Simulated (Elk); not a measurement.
**A metal with nuclear charge 39.65 (Y–Zr)**

Fractional nuclear charges stand for the mean of neighbouring elements (the virtual-crystal approximation); no such atom exists.

Elk 11.2.3 (with local patches), all-electron APW+lo, PBE, scalar-relativistic bands, R·Kmax = 7.5, lmax = 8, energies extrapolated to zero smearing, Fermi–Dirac smearing of 0.082 eV, spheres of 2.60 bohr, meshes bcc 14×14×14, fcc 14×14×14, hcp 13×13×7; all structures at 28.08 Å³/atom, hcp at c/a = 1.62. For eight real non-magnetic metals such differences agreed with a second LAPW code within 2 meV/atom on the same meshes, but the meshes themselves leave up to 10 meV/atom. N(EF) comes from the interpolated density of states. The volume was set, not relaxed.

| structure | E − E(bcc, no spin) (meV/atom) | N(EF), interpolated DOS (states/eV/atom) |
| --- | --- | --- |
| bcc | 0.0 | 2.55 |
| fcc | ? | 1.70 |
| hcp | ? | 1.25 |

(1) What belongs in the row "hcp", column "E − E(bcc, no spin) (meV/atom)"?

(2) Give the missing entry: row "fcc", column "E − E(bcc, no spin) (meV/atom)".

Results:

(1) -177.9.

(2) -122.1.

Cost: 3 timed runs behind this needed 9.7 to 20 s of wall time each, on one thread of Arm Neoverse V2. Launch command: `OMP_NUM_THREADS=1 elk`. The hosts were shared, so the times are rough.
